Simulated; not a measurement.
In MnAl (CsCl type) the Mn atom of the primitive cell, with all its periodic images, is moved by 0.06 Å along [111].

```
Mn Al
1.0
     2.94000    0.00000    0.00000
     0.00000    2.94000    0.00000
     0.00000    0.00000    2.94000
Mn Al
1 1
Direct
  0.01178 0.01178 0.01178
  0.50000 0.50000 0.50000
```

Computed with HSE06, plane waves, PAW datasets (generated hard set) in a development build.

Cutoff 700 eV; exchange singularity: regularized; k-mesh 4×4×4 Γ-centred; Fermi–Dirac smearing of 0.1 eV; no spin polarisation.

Q: What force results?

A: The force on it along the displacement is -0.3301 eV/Å, a force constant of 5.50 eV/Å². The cell stands under a pressure of -11.8 GPa, which shifts the constant from its value at the relaxed volume.

| atom | Fx (eV/Å) | Fy (eV/Å) | Fz (eV/Å) |
| --- | --- | --- | --- |
| Mn1 | -0.1906 | -0.1906 | -0.1906 |
| Al2 | 0.1906 | 0.1906 | 0.1906 |

The k-mesh is coarse, so these values belong to this mesh and can lie far from the converged ones. This cubic structure is a model: it isn't the usual form of the substance at ambient conditions, and such phases are metastable or hypothetical. Spin polarisation is left out, and a magnetic state may lie lower. Potentials made with PBE were used with another functional.
